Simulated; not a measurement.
The elements of this relaxed trial crystal are hidden behind letters.

```
lattice vectors (Å)
   1.6502    0.9527    6.1694
  -1.6502    0.9527    6.1694
   0.0000   -1.9055    6.1694
fractional positions
X 0.7687 0.7687 0.7687
X 0.2313 0.2313 0.2313
Z 0.0000 0.0000 0.0000
Q 0.5000 0.5000 0.5000
```

Theory: DFT PBE, scalar-relativistic, plane waves, PAW. The final run on the 4-atom cell used 420 eV, a Γ-centred 18×18×18 mesh, 0.10 eV smearing and no spin polarisation.

* Space group: R-3m (No. 166)
* Conventional cell: a = 3.300 Å, c = 18.508 Å
* Volume per atom: 14.55 Å³
* Density: 6.52 g/cm³
* Energy over the elements: +0.25 eV/atom
* Gap on the 18×18×18 mesh of the 4-atom cell: 0 eV (a metal)

Energies are uncorrected and count from the elements' standard states at the same level.

Question: X is a p-block element of period 4, Z is a p-block element of period 4 and Q is a p-block element of period 2. Which elements are they?

Answer: X = Ga, Z = As, Q = N, so the formula is Ga2AsN. Density times volume gives a mean mass of 6.52 × 14.55/1.6605 = 57.1 u per atom, and this set has 57.1 u. Around Ga lie 3 N at 2.25 Å and 3 As at 2.68 Å; As is surrounded by 6 Ga at 2.68 Å; N is surrounded by 6 Ga at 2.25 Å. Other sets within the hints have nearly the same mass, so mass alone doesn't settle it; this one was computed.

A structure relaxed within its symmetry needn't be a true minimum. Another cell of Ga2AsN relaxed alike, in P-4m2, lies 0.33 eV/atom lower, so this cell isn't the stable form at this level.

Wall-clock times with 4 atoms in the input, where recorded: PBE single point, 2.2 s; PBE cell relaxation (3 runs), 15 s to 2.6 min each. They ran on one thread of Intel Xeon 6975P-C (Granite Rapids). Launch command: `dft run input.yaml --threads 1 --pin off --max-ram 2560MiB --backend cpu --events-out ev --progress --plain --runs-dir out`. This isn't a like-for-like benchmark. The hosts were shared with other jobs. The program was a development build.
